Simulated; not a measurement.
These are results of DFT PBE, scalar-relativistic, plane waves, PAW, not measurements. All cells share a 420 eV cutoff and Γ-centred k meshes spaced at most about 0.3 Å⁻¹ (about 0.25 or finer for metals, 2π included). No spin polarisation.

Temperature and zero-point effects are left out.

Compare these two cells of Ti2TeP2, each relaxed at this level.

A.

Space group I4/mmm (No. 139). a = 3.585 Å, b = 3.585 Å, c = 13.338 Å, α = 90.00°, β = 90.00°, γ = 90.00°
```tsv
atom	site	symmetry	x	y	z
Ti	4e	4mm	0.5000	0.5000	0.1175
Te	2a	4/mmm	0.0000	0.0000	0.0000
P	4d	-4m2	0.0000	0.5000	0.2500
```

B.

Space group Cmmm (No. 65). a = 5.933 Å, b = 9.235 Å, c = 3.419 Å, α = 90.00°, β = 90.00°, γ = 90.00°
| atom | site | symmetry | x | y | z |
| --- | --- | --- | --- | --- | --- |
| Ti | 4e | ..2/m | 0.2500 | 0.2500 | 0.0000 |
| Te | 2a | mmm | 0.0000 | 0.0000 | 0.0000 |
| P | 4j | m2m | 0.5000 | 0.8729 | 0.5000 |

Problem. Which would you expect to be lower, and how large is the difference?

Solution. B is lower, by 80 meV/atom. A has space group I4/mmm (No. 139), 17.1 Å³/atom and no gap on its mesh; B has space group Cmmm (No. 65), 18.7 Å³/atom and no gap. Counting P or Te atoms around Ti (for each partner element, those within 1.25 times its shortest distance or 1.15 times the sum of covalent radii, where it is the nearest in units of that sum or under 1.3), A has Ti 8 and B has Ti 6. B holds P–P pairs (shortest 2.35 Å); in A the shortest P–P distance is 2.54 Å, near bonding range too. The lower one is the more open, so pressure narrows the difference. In A, Ti is surrounded by 4 P at 2.52 Å and 4 Te at 2.98 Å; around Te lie 8 Ti at 2.98 Å; P has 4 Ti at 2.52 Å and 4 P at 2.54 Å. In B, Ti is surrounded by 4 P at 2.53 Å, 2 Te at 2.74 Å and 2 Ti at 2.97 Å; around Te lie 4 Ti at 2.74 Å; P is surrounded by 1 P at 2.35 Å and 4 Ti at 2.53 Å. Both come from invented guesses.

These runs have no spin–orbit coupling, which can matter for Te. Cells relaxed within their symmetry can be saddle points.
